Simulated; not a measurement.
## In started on an O site in bixbyite In2O3, 80 atoms, charge +3 (first site at 0.610, 0.345, 0.382 in fractions of the cell)

All numbers come from an electronic-structure code (PAW, plane waves, no spin–orbit coupling) at the single k point (¼, ¼, ¼) without its symmetry partners. The atoms were relaxed with PBEsol in a fixed cell; other functionals are single points on those atoms unless said otherwise. The valence top and gap of the host come from its small cell on a dense mesh, with the band extrema sought between the mesh points, lined up by the mean potential, PBEsol gap 1.04 eV, HSE06 gap 2.59 eV. The charge correction uses an assumed dielectric constant of 9.

Cell: a = 10.161 Å, b = 10.161 Å, c = 10.161 Å, α = 90.00°, β = 90.00°, γ = 90.00°.

Nearest atoms after relaxation, from the placed atom (for vacancies from the middle of the vacant sites): O at 2.10 Å, O at 2.21 Å, O at 2.25 Å, O at 2.58 Å, In at 2.67 Å, In at 2.72 Å, In at 2.74 Å, In at 2.98 Å.

Chemical potentials μ are those of reference phases of the elements at zero temperature by the same functional (the usual solids, diamond for C, grey Sn, and the molecules H2, N2, O2, F2, Cl2, Br2 and S8).

```tsv
functional	E(defect) − E(host) − Σ nμ + q·E_VBM (eV)	monopole (eV)	alignment (eV)	formation energy at E_F = VBM (eV)	moment (μB)	wall time, shared host
PBEsol	-0.56	2.01	0.23	1.68	0 (no spin)	14 s on NVIDIA GB300 (relaxation)
```

(1) Estimate the formation energy and moment that HSE06 gives on these atoms.

(2) How does the monopole term follow by hand for this cubic cell?

HSE06 one-electron levels near the gap (the ten most localised at most), from the host's valence top, not corrected for the charge's images:

| level (eV) | spin | filling | atoms sharing it | element of the atom with most weight |
| --- | --- | --- | --- | --- |
| -0.06 | both | 2.00 | 38.5 | spread |
| -0.02 | both | 2.00 | 36.9 | spread |
| -0.01 | both | 2.00 | 35.5 | spread |
| 0.02 | both | 2.00 | 33.5 | spread |
| 0.03 | both | 2.00 | 33.7 | spread |
| 0.10 | both | 2.00 | 28.5 | spread |
| 0.14 | both | 2.00 | 29.0 | spread |
| 0.15 | both | 2.00 | 33.8 | spread |
| 0.19 | both | 2.00 | 25.9 | spread |
| 1.07 | both | 2.00 | 8.9 | In |

All elements are taken at their own reference at once; growth conditions shift these energies, within the limits that competing phases set.

One k point and a cell of this size can leave errors of several tenths of an eV in such numbers.

Answers

(1) -0.76 eV at E_F = VBM (-3.03 eV before the monopole term 2.01 eV and the alignment 0.26 eV), moment 0 (no spin).

(2) q²·α·e²/(4πε₀)/(2εL) with the Madelung constant α = 2.837 and e²/4πε₀ = 14.40 eV·Å: 9 × 2.837 × 14.40 / (2 × 9 × 10.161) = 2.01 eV.
